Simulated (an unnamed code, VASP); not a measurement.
## Zn12Cu (a cell with a defect): VASP beside the unnamed code

```xyz
13
Lattice="5.3200 0.0000 0.0000 -3.9900 6.9109 0.0000 0.0000 0.0000 4.9370" Properties=species:S:1:pos:R:3 pbc="T T T"
Zn   -0.3402    0.1015   -0.0345
Zn    0.6021    0.8480    2.6979
Zn   -1.2283    2.4253    1.3148
Zn   -0.8303    4.2877    3.0227
Zn   -3.0955    4.3298   -0.5615
Zn   -2.7305    5.5848    1.6685
Zn    2.3376   -0.5489   -0.7374
Zn    3.1896    1.9215    3.6574
Zn    0.4445    2.6019   -0.5290
Zn    1.4943    3.3148    2.0412
Zn   -0.1525    4.7621    0.5979
Zn   -0.3356    6.7532    2.1248
Cu    1.9886    1.2399    0.7982
```

Alike in both runs: functional PBE; k mesh 2 × 2 × 2; occupations fermi-dirac, width 0.15 eV; no spin polarisation.

The unnamed code relaxed the structure, and its values are those at the end. VASP's run is a single point on that final structure, the one shown.

|  | VASP | unnamed code |
| --- | --- | --- |
| version | VASP 6.6.1 | unnamed code |
| potentials or method | VASP PAW PBE potentials, release 64 (Zn, Cu) | scalar-relativistic, plane waves, PAW |
| plane-wave cutoff (eV) | 520 | 420 |
| valence electrons in the cell | 155 | 163 |

```csv
,VASP,unnamed code,unnamed code less VASP
rms of the force components (eV/Å),0.018,0.018,-0.0007
```

The two sets of potentials don't hold the same shells in valence.

Caveats: the k mesh is coarse (spacing up to 0.68 Å⁻¹), so the values aren't converged.

Run times:

|  | VASP | unnamed code |
| --- | --- | --- |
| wall time | not given | 158 s |
| run on | 1 core | 1 thread |
| processor | Intel Xeon 6975P-C (Granite Rapids) | AMD EPYC 7R13 (Zen 3) |
| launch command | `mpirun -np 1 vasp_std > vasp.out` | `dft run input.yaml --threads 1 --pin off --max-ram 3072MiB --backend cpu --events-out ev --progress --plain --runs-dir out` |

Each time is that of a single run on a shared host, so it is rough. The unnamed code's time covers its whole relaxation, of 19 steps. The unnamed code was a development build. These times show the scale of the cost.
